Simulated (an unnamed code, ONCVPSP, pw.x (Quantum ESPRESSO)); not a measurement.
# From atom to crystal: ONCV potential for rhodium (Rh)

```json
{
 "Element": "rhodium (Rh)",
 "Generator": "ONCVPSP 4.0.1",
 "Type": "optimised norm-conserving Vanderbilt (ONCV)",
 "Functional": "PBEsol",
 "Relativity": "scalar-relativistic",
 "Frozen core": "[Kr]",
 "Valence charge": "9",
 "Reference configuration": "4d8 5s1",
 "Partial waves": "5s: rc 2.75 bohr, ncon 3, nbas 7, qcut 2 1/bohr, 2 projectors, debl 2.8 Ha; p scattering state at 0.29 Ha: rc 2.60 bohr, ncon 4, nbas 8, qcut 2.6 1/bohr, 2 projectors, debl 0.6 Ha; 4d: rc 1.95 bohr, ncon 4, nbas 9, qcut 6.6 1/bohr, 2 projectors, debl 0.4 Ha",
 "Local potential": "polynomial inside 1.55 bohr (lpopt 5, dvloc0 1 Ha)",
 "Core correction": "polynomial model core, fcfact 0.25"
}
```

In the p channel the program set the typed energies aside and used 0.050, 0.650 Ha.

Crystal test: fcc Rh in pw.x 7.5, no spin, 15³ k-points, Fermi–Dirac smearing 0.01 Ry, cutoffs 55/220 Ry. The reference is all-electron LAPW (unnamed code) with the same functional, mesh and smearing; V0 and B0 come from Birch–Murnaghan fits to the pressures at five volumes. Errors are pseudo minus all-electron; Δ is the rms difference of the E(V) curves that follow from these fits, minima aligned, over ±6 % about the mean V0. Mesh and smearing are coarse, so the numbers serve the comparison and aren't converged zero-temperature values; the lattice is a test structure that the element need not adopt.

All-electron: a0 = 3.783 Å (V0 = 13.54 Å³/atom), B0 = 290.8 GPa.

How far does the potential miss the all-electron equation of state?

mean pressure error (GPa): +1.15; a0 (Å): 3.788; a0 error (%): +0.14; B0 error (%): -3.3; Δ (meV/atom): 3.4. The largest radius (2.75 bohr) exceeds half the bond length (2.53 bohr), so the spheres overlap, which is one possible source of error among others. The generator flags a localised state at positive energy (s at 26 eV, p at 35 eV).

```
V (Å³/atom)  P all-electron (GPa)  P pseudo (GPa)
     12.909                 15.61           16.54
     13.248                  6.61            7.70
     13.588                 -1.10            0.09
     13.928                 -7.71           -6.46
     14.267                -13.36          -12.05
```

At the middle volume, how do free energy and pressure move when the wave cutoff is lowered (ecutrho kept at four times it)?

```csv
cutoff (Ry),shift of F (meV/atom),shift of P (GPa)
25,+7389.4,-330.60
33,+819.2,-69.25
44,+8.0,-1.04
```

The run at the middle volume (120 k-points, 8 iterations) took about 11 s on one core of a shared host (Intel(R) Xeon(R) Platinum 8488C, 96 threads, 744 GiB, load 63).
